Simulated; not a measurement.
Fluorite BeF2, relaxed with r2SCAN, was run under altered settings. All numbers are computed, without spin polarisation but where a row says otherwise.

```xyz
3
Lattice="0.0000 2.2610 2.2610 2.2610 0.0000 2.2610 2.2610 2.2610 0.0000" Properties=species:S:1:pos:R:3 pbc="T T T"
Be    0.0000    0.0000    0.0000
F     1.1305    1.1305    1.1305
F     3.3915    3.3915    3.3915
```

The base run's other keys:
```yaml
kpoints:
  mp_grid: { grid: [6, 6, 6] }
hamiltonian:
  xc: pbe
scf:
  occupations: { method: fixed }
  n_extra_bands: 4
```

It takes 6 iterations with 459 plane waves at 420 eV and 16 k points, and leaves a mean stress of +4.99 GPa. The gap over this mesh is 6.410 eV. It ran on 4 threads of Arm Neoverse N1, with other jobs on the host.

Outcomes, with energy and stress as changes against the base:
```
                                 setting    outcome  ΔF (meV/atom)  Δ mean stress (GPa)  gap on the mesh (eV)  iterations  wall time
        scf.occupations: fermi_dirac 0.2  converged            0.0                 0.00                 6.410           6     0.49 s
scf.occupations: methfessel_paxton 0.001  converged            0.0                 0.00                 6.410           6     0.49 s
                 basis.ecutrho_ratio: 12  converged            0.0                 0.00                 6.410           6     0.58 s
                      basis.ecutwfc: 900  converged           -4.1                +0.01                 6.408           6     0.73 s
             scf.eigensolver.kind: dense  converged            0.0                 0.00                 6.410           6      4.8 s
          crystal.symmetry.detect: false  converged            0.0                 0.00                 6.410           6      1.6 s
             scf.occupations: cold 0.001  converged            0.0                 0.00                 6.410           6      0.5 s
                  hamiltonian.xc: pbesol  converged              –                -5.10                 6.278           6     0.54 s
                    scf.n_extra_bands: 0  converged            0.0                 0.00                 6.410           6     0.47 s
    scf.convergence.dr2_threshold: 1e-12  converged            0.0                 0.00                 6.410           8      0.5 s
                      basis.ecutwfc: 600  converged           -3.3                +0.02                 6.408           6     0.55 s
                      scf.mixing.ndim: 2  converged            0.0                 0.00                 6.410           9     0.53 s
           scf.occupations: gaussian 0.2  converged            0.0                 0.00                 6.410           6     0.49 s
```
A dash marks a value that wasn't obtained or can't be compared. Stress is positive in compression. The base took 0.49 s.

- basis.ecutwfc: 900. 1411 plane waves in place of 459. The free energy moves by -4.1 meV an atom, the mean stress by +0.01 GPa and the gap on the mesh by -0.002 eV (to 6.408). The base cutoff was converged to that degree.
- hamiltonian.xc: pbesol. The mean stress moves by -5.10 GPa and the gap on the mesh by -0.132 eV (to 6.278). It's another functional on the same cell, so totals aren't comparable.
- basis.ecutwfc: 600. 749 plane waves in place of 459. The free energy moves by -3.3 meV an atom, the mean stress by +0.02 GPa and the gap on the mesh by -0.002 eV (to 6.408). The base cutoff was converged to that degree.

Within 1 meV an atom, 0.1 GPa and 0.005 eV of the base stay: scf.occupations: fermi_dirac 0.2; scf.occupations: methfessel_paxton 0.001; basis.ecutrho_ratio: 12; scf.eigensolver.kind: dense; crystal.symmetry.detect: false; scf.occupations: cold 0.001; scf.n_extra_bands: 0; scf.convergence.dr2_threshold: 1e-12; scf.mixing.ndim: 2; scf.occupations: gaussian 0.2.
